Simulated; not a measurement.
An input:

```yaml
crystal:
  lattice:
    - [2.8917791074, 0.0, 0.0]
    - [0.0, 2.8917791074, 0.0]
    - [0.0, 0.0, 2.8917791074]
  atoms:
    - { symbol: Cr, position: [0.0, 0.0, 0.0], spin: 1.293, spin_axis: [0, 0, 1] }
    - { symbol: Cr, position: [0.5, 0.5, 0.5], spin: -1.293, spin_axis: [0, 0, 1] }
hamiltonian:
  xc: revpbe
  pseudopotentials:
    kind: paw_fr
    paw:
      Cr: "pseudopotentials/Cr.paw"
basis:
  ecutwfc: 420
  fft_grid_basis: typed
kpoints:
  mp_grid: { grid: [11, 11, 11], shift: [0, 0, 0] }
magnetization:
  noncollinear: true
  spin_orbit: true
scf:
  occupations: { method: fermi_dirac, width: 0.05 }
```

and its output:

```
Engine: dft, x86_64-unknown-linux-gnu
Pseudopotentials: kind: paw_fr
Pseudopotential: Cr, paw_fr, valence charge 14, recommended cutoff 420 eV (normal) 
Functional definition: revPBE
  parameter kappa = 1.245
  parameter beta = 0.06672455060314922
  exchange = pbe_x(kappa = kappa, mu = beta*pi^2/3)
  correlation = pbe_c(beta = beta)
Crystal: 2 atoms, lattice volume = 24.182 Å³
Basis set: ecut = 420 eV, 461 PW (Γ)
Bands: 36, of which v1, the nominal top of the filled ones, is band 28 counted from 1 (27 counted from 0)
Symmetry: 16 space group operations + 16 with time reversal
Magnetic group: BNS 128.410 (UNI 1070), of the structure as read, at distance tolerance 2.9e-5 Å
k-points: 126 of 1331
Projection manifold: j_resolved (fully-relativistic pseudo-atomic orbitals)
Non-local potential: Cr, projectors of the file, l = 0: 3, l = 1: 4, l = 2: 6, l = 3: 2
PAW form: soft (Blöchl's): semilocal exchange-correlation on the pseudo side does not see the compensation charge
PAW frozen core: Cr, regenerated for the run's functional, and the local potential with it (the file was generated under x = pbe(κ = 0.804, μ = 0.2195149727645171), c = pbe(β = 0.06672455060314922))
PAW one-centre angular grid: Cr, 590 points (default); XC on 64 Gauss nodes
Initial density: superposition of atomic densities (chi_scale 0.1, normalization cell)
Starting moments: Σ|m| = 2.586 μB on 2 of 2 sites
Initial wavefunctions: pseudopotential atomic-orbital guess
Functional: x = revpbe(κ = 1.245, μ = 0.2195149727645171), c = pbe(β = 0.06672455060314922)
SCF iter   1: F=—  HF=-6765.250974 eV  |F-HF|=—  |Δ(HF+E_count)|=         —  Δρ=2.39e-1  dr2=1.15e1  dr2_m=6.42e-1  ethr=3.10e-3  |M|=2.36e-16 ∫|m|=1.64e0 μB  |m|>n=0.0e0 m-floor=0.0e0 τ_xc=0.0e0 mc-row=0.0e0  β_m=0.30  ⟨swp⟩=6.1  Hψ=20315  notcnv=0
SCF iter   2: F=—  HF=-6762.982033 eV  |F-HF|=—  |Δ(HF+E_count)|=    2.27e0  Δρ=1.27e-1  dr2=3.42e0  dr2_m=1.80e-1  ethr=3.10e-3  |M|=2.20e-16 ∫|m|=1.81e0 μB  |m|>n=0.0e0 m-floor=0.0e0 τ_xc=1.7e-4 mc-row=0.0e0  β_m=0.30  ⟨swp⟩=2.0  Hψ=9460  notcnv=0  defer=134
SCF iter   3: F=—  HF=-6762.194255 eV  |F-HF|=—  |Δ(HF+E_count)|=   7.88e-1  Δρ=3.69e-2  dr2=9.40e-2  dr2_m=1.01e-2  ethr=3.10e-3  |M|=1.72e-16 ∫|m|=2.12e0 μB  |m|>n=0.0e0 m-floor=0.0e0 τ_xc=3.2e-4 mc-row=0.0e0  β_m=1.00  ⟨swp⟩=2.7  Hψ=9065  notcnv=0  defer=132
SCF iter   4: F=—  HF=-6762.184647 eV  |F-HF|=—  |Δ(HF+E_count)|=   9.61e-3  Δρ=2.22e-2  dr2=9.58e-2  dr2_m=5.70e-4  ethr=3.36e-4  |M|=1.40e-16 ∫|m|=2.16e0 μB  |m|>n=0.0e0 m-floor=0.0e0 τ_xc=1.1e-3 mc-row=0.0e0  β_m=1.00  ⟨swp⟩=2.8  Hψ=9858  notcnv=0  defer=28
SCF iter   5: F=—  HF=-6762.159541 eV  |F-HF|=—  |Δ(HF+E_count)|=   2.51e-2  Δρ=1.01e-2  dr2=1.86e-3  dr2_m=5.60e-3  ethr=3.36e-4  |M|=2.90e-16 ∫|m|=2.26e0 μB  |m|>n=0.0e0 m-floor=0.0e0 τ_xc=1.3e-3 mc-row=0.0e0  β_m=1.00  ⟨swp⟩=3.3  Hψ=9248  notcnv=0  defer=26
SCF iter   6: F=—  HF=-6762.161855 eV  |F-HF|=—  |Δ(HF+E_count)|=   2.31e-3  Δρ=4.81e-3  dr2=7.23e-4  dr2_m=1.28e-3  ethr=6.65e-6  |M|=3.11e-16 ∫|m|=2.31e0 μB  |m|>n=0.0e0 m-floor=0.0e0 τ_xc=1.4e-3 mc-row=0.0e0  β_m=1.00  ⟨swp⟩=2.0  Hψ=7377  notcnv=0  defer=16
SCF iter   7: F=—  HF=-6762.166033 eV  |F-HF|=—  |Δ(HF+E_count)|=   4.18e-3  Δρ=3.29e-3  dr2=4.27e-6  dr2_m=5.98e-4  ethr=2.58e-6  |M|=7.52e-16 ∫|m|=2.35e0 μB  |m|>n=0.0e0 m-floor=0.0e0 τ_xc=1.5e-3 mc-row=0.0e0  β_m=0.30  ⟨swp⟩=2.0  Hψ=9050  notcnv=0  defer=16
Mixer restart at iter 7: flushing history
spin-set hold released at iteration 7 (site moments contracting): the magnetisation degrees of freedom join the quasi-Newton model from the next iteration; the mixer history was flushed
SCF iter   8: F=—  HF=-6762.168435 eV  |F-HF|=—  |Δ(HF+E_count)|=   2.40e-3  Δρ=4.40e-3  dr2=2.68e-5  dr2_m=1.07e-3  ethr=1.53e-8  |M|=4.08e-16 ∫|m|=2.37e0 μB  |m|>n=0.0e0 m-floor=0.0e0 τ_xc=1.4e-3 mc-row=0.0e0  β_m=0.51  ⟨swp⟩=2.9  Hψ=8693  notcnv=0  defer=16
SCF iter   9: F=—  HF=-6762.171963 eV  |F-HF|=—  |Δ(HF+E_count)|=   3.53e-3  Δρ=5.13e-3  dr2=2.08e-4  dr2_m=1.46e-3  ethr=1.53e-8  |M|=6.01e-16 ∫|m|=2.44e0 μB  |m|>n=0.0e0 m-floor=0.0e0 τ_xc=1.4e-3 mc-row=0.0e0  β_m=0.82  ⟨swp⟩=3.0  Hψ=9694  notcnv=0  defer=18
SCF iter  10: F=—  HF=-6762.173784 eV  |F-HF|=—  |Δ(HF+E_count)|=   1.82e-3  Δρ=5.72e-3  dr2=1.74e-3  dr2_m=1.81e-3  ethr=1.53e-8  |M|=4.51e-16 ∫|m|=2.52e0 μB  |m|>n=0.0e0 m-floor=0.0e0 τ_xc=1.5e-3 mc-row=0.0e0  β_m=0.32  ⟨swp⟩=4.0  Hψ=13410  notcnv=0  defer=4
SCF iter  11: F=—  HF=-6762.174094 eV  |F-HF|=—  |Δ(HF+E_count)|=   3.10e-4  Δρ=2.38e-3  dr2=6.48e-6  dr2_m=3.15e-4  ethr=1.53e-8  |M|=3.97e-16 ∫|m|=2.59e0 μB  |m|>n=0.0e0 m-floor=0.0e0 τ_xc=1.7e-3 mc-row=0.0e0  β_m=0.81  ⟨swp⟩=4.1  Hψ=13730  notcnv=0  defer=4
SCF iter  12: F=—  HF=-6762.174803 eV  |F-HF|=—  |Δ(HF+E_count)|=   7.09e-4  Δρ=3.13e-4  dr2=5.58e-6  dr2_m=5.46e-6  ethr=1.53e-8  |M|=7.20e-16 ∫|m|=2.73e0 μB  |m|>n=0.0e0 m-floor=0.0e0 τ_xc=1.9e-3 mc-row=0.0e0  β_m=0.91  ⟨swp⟩=3.8  Hψ=10050  notcnv=0  defer=4
SCF iter  13: F=—  HF=-6762.174812 eV  |F-HF|=—  |Δ(HF+E_count)|=   9.15e-6  Δρ=1.60e-4  dr2=1.43e-7  dr2_m=1.42e-6  ethr=1.53e-8  |M|=3.33e-16 ∫|m|=2.72e0 μB  |m|>n=0.0e0 m-floor=0.0e0 τ_xc=1.8e-3 mc-row=0.0e0  β_m=0.95  ⟨swp⟩=2.8  Hψ=8534  notcnv=0  defer=4
SCF iter  14: F=—  HF=-6762.174814 eV  |F-HF|=—  |Δ(HF+E_count)|=   2.26e-6  Δρ=1.61e-5  dr2=6.57e-9  dr2_m=1.45e-8  ethr=3.57e-10  |M|=6.66e-16 ∫|m|=2.73e0 μB  |m|>n=0.0e0 m-floor=0.0e0 τ_xc=1.8e-3 mc-row=0.0e0  β_m=0.98  ⟨swp⟩=4.8  Hψ=14772  notcnv=0
SCF iter  15: F=-6762.174814 eV  HF=-6762.174814 eV  |F-HF|=1.15e-10  |Δ(HF+E_count)|=   2.89e-8  Δρ=1.42e-6  dr2=8.57e-12  dr2_m=1.19e-10  ethr=2.35e-11  |M|=6.01e-16 ∫|m|=2.73e0 μB  |m|>n=0.0e0 m-floor=0.0e0 τ_xc=1.8e-3 mc-row=0.0e0  ⟨swp⟩=3.0  Hψ=9393  notcnv=0
SCF 1 converged in 15 iterations: F = -6762.174814 eV  dr2 = 8.57e-12
SCF converged after 15 iterations
Magnetization: |M| = 0.0000 μB,  M = (+0.0000, +0.0000, +0.0000) μB
Absolute magnetization: 2.7259 μB (∫|m|, with the PAW one-centre terms)
  site 0: m = (-0.0000, +0.0000, +1.2710) μB, |m| = 1.2710 μB  (R = 1.03 Å)
  site 1: m = (+0.0000, -0.0000, -1.2710) μB, |m| = 1.2710 μB  (R = 1.03 Å)
Free energy (F): -6762.174814 eV
Harris-Foulkes:  -6762.174814 eV  (|F-HF|=1.15e-10)
Internal energy: -6762.171025 eV  (E = F + TS)
E sigma→0 (E₀):  -6762.172919 eV
Entropy (-TS):   -0.003789 eV (-1.895 meV/atom)
Fermi energy:    18.499490 eV
--- Per-component energies (eV) ---
  E_band       = -312.183746
  E_kinetic    = 685.011636
  E_local      = -2431.125361  (includes V_loc(G=0)·N_el)
  E_nonlocal   = 156.098845
  E_hartree    = 1056.446249
  E_xc         = -280.005355
  E_vxc        = -356.792321  (∫ρ·V_xc dr)
  E_paw        = -2396.690870  (= ΣΔE_a)
  E_vpaw       = -478.270077  (= ΣTr[D̂ρ^β])
  E_aug_tail   = 0.000845  (compensation charges beyond the density's cutoff)
  E_ewald      = -3551.834089
  E_core_change = -0.072924  (= ΣΔE_core)
  E_smearing   = -0.003789  (= −TS)
  E_closure    = 0.000000  (closes the sum)
  Σ components = -6762.174814   (vs F -6762.174814, Δ=0.00e0)
```

Run time: the run behind this (2 atoms in its input) took 65 s on one thread (processor not recorded). The program was a development build.
